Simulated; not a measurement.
Put YbB4 in I4/mmm (No. 139): Yb on 2a; B on 8j.

All numbers below come from an electronic-structure code, DFT PBE, scalar-relativistic, plane waves, PAW. Cutoff 420 eV, Γ-centred mesh, Gaussian smearing, no spin polarisation.

Energies over the elements count from the elements' standard structures at the same level, with no fitted energy shifts.

Task: Which cell and coordinates does it relax to?

Result:

Space group I4/mmm (No. 139). a = 4.444 Å, b = 4.444 Å, c = 5.241 Å, α = 90.00°, β = 90.00°, γ = 90.00°
| atom | site | symmetry | x | y | z |
| --- | --- | --- | --- | --- | --- |
| Yb | 2a | 4/mmm | 0.0000 | 0.0000 | 0.0000 |
| B | 8j | m2m. | 0.2784 | 0.0000 | 0.5000 |

Yb has 8 B at 2.43 Å and 8 B at 2.90 Å; B has 2 B at 1.75 Å, 1 B at 1.97 Å, 2 Yb at 2.43 Å, 1 B at 2.47 Å and 2 Yb at 2.90 Å. Another local minimum with the same sites may exist.

Task: Where does its energy lie, and is it a metal?

Result: The energy over the elements is +0.10 eV/atom and the gap on the 12×12×12 mesh of the 5-atom cell is 0 eV (a metal). The separate elements lie lower, so it is unstable against them.

The last run used Gaussian smearing of 0.10 eV. The 4f shell of Yb is treated without a Hubbard U. Trial moments died out on the coarse mesh, so the last step has no spin; another magnetic start might hold. A structure relaxed within its symmetry needn't be a true minimum.

Wall-clock times with 5 atoms in the input, where recorded: PBE single point (2 runs), 4.6 to 25 s each; PBE cell relaxation (2 runs), 34 s to 1.8 min each. They ran on one thread of Arm Neoverse N1. The times give a sense of scale, and aren't a controlled comparison. The hosts were shared, and the program was a development build.
